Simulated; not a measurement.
# Formation energy of YAs

```xyz
2
Lattice="0.0000 2.9126 2.9126 2.9126 0.0000 2.9126 2.9126 2.9126 0.0000" Properties=species:S:1:pos:R:3 pbc="T T T"
Y     2.9126    2.9126    2.9126
As    0.0000    0.0000    0.0000
```

The cell comes from a relaxation on PAW files under the same functional, begun from a database entry that needn't be the ground state.

Computed with an electronic-structure code; functional PBE, scalar-relativistic. Settings: a Γ-centred 12×12×12 k mesh, Fermi–Dirac smearing of 0.05 eV, no spin polarisation. Methods: LAPW: all electrons, basis error target 0.5 meV/atom; PAW: frozen-core files, cutoff 420 eV.

The elements are taken as As grey As, Y hcp, each relaxed on PAW files under the same functional and computed by the same method as the compound; zero-point and thermal terms are left out. PBE lacks dispersion, which leaves layered or molecular solids underbound, be they references or the compound itself.

(1) What is the formation energy by LAPW, and how far do the other methods lie from it?

(2) Give the LAPW value for one formula unit in kJ/mol.

## Answers

(1) -1.569 eV/atom; PAW -0.2 meV/atom. The compound is bound against these elements; other compounds of the system weren't compared.

(2) -1.569 eV/atom × 2 atoms × 96.485 kJ/(mol·eV) = -302.8 kJ/mol, at zero temperature and without zero-point motion.

Cost: of two timed runs behind this (inputs of 2 atoms), the shorter took 5.9 s of wall time and the longer 30 s, on one thread of Arm Neoverse V1. Launch command: `dft run input.yaml --threads 1 --pin off --max-ram 2048MiB --backend cpu --events-out ev --progress --plain --runs-dir out`. The hosts were shared, and the program was a development build.
